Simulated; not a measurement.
The cell is In3GaN4 as one 8-atom ordering (R3m) on the zincblende lattice; cell and atoms were relaxed with r2SCAN. Space group R3m (No. 160), trigonal; a = 3.446 Å, c = 33.940 Å in the conventional setting, 14.54 Å³ an atom. Around Ga lie 4 N at 1.92–2.07 Å; around In lie 4 N at 2.14–2.18 Å; around In lie 4 N at 2.14–2.15 Å; around In lie 4 N at 2.13–2.15 Å; around N lie 3 Ga at 2.07 Å and 1 In at 2.18 Å; around N lie 4 In at 2.14–2.15 Å; around N lie 1 Ga at 1.92 Å and 3 In at 2.13 Å.

```cif
data_structure
_symmetry_space_group_name_H-M 'R3m:H'
_symmetry_Int_Tables_number 160
_cell_length_a 3.4461
_cell_length_b 3.4461
_cell_length_c 33.9396
_cell_angle_alpha 90.000
_cell_angle_beta 90.000
_cell_angle_gamma 120.000
_cell_volume 349.05
loop_
_atom_site_label
_atom_site_type_symbol
_atom_site_symmetry_multiplicity
_atom_site_Wyckoff_symbol
_atom_site_fract_x
_atom_site_fract_y
_atom_site_fract_z
_atom_site_occupancy
Ga1 Ga 3 a 0.66667 0.33333 0.33244 1
In1 In 3 a 0.66667 0.33333 0.08009 1
In2 In 3 a 0.33333 0.66667 0.16661 1
In3 In 3 a 0.00000 0.00000 0.25304 1
N1 N 3 a 0.66667 0.33333 0.01591 1
N2 N 3 a 0.33333 0.66667 0.10319 1
N3 N 3 a 0.00000 0.00000 0.18965 1
N4 N 3 a 0.66667 0.33333 0.27574 1
```

The questions ask for values computed with an electronic-structure code on this geometry. (Calculated; non-magnetic; the phase may be known or hypothetical.)

Given (8×8×8 mesh): With r2SCAN the gap is 0.13 eV and direct, at Γ.

Task: How does the gap change from r2SCAN to PBE (8×8×8)?

Result: PBE gives a gap of zero: filled and empty bands touch at Γ.

Task: How does the gap change from r2SCAN to PBE+SOC (8×8×8)?

Result: PBE+SOC gives a gap of zero: filled and empty bands touch at Γ–T (0.10 of the way from Γ). Spin-orbit coupling itself accounts for 0.00 eV.

Task: Estimate the gap with HSE06 on 6×6×6.

Result: With HSE06 the gap is 0.79 eV and direct, at Γ. The gap differs by +0.66 eV from r2SCAN's.

Task: Roughly how does the cost of the PBE+SOC run (8×8×8) compare with r2SCAN's (8×8×8)?

Result: About 3 times as much (7 core-minutes against 2.1 core-minutes, on 4 threads of Arm Neoverse V2, with other jobs on the host).

Task: What do these levels agree on?

Result: The levels disagree on the kind of gap: direct with r2SCAN, HSE06; zero gap with PBE, PBE+SOC.

Only the levels marked +SOC include spin-orbit coupling.
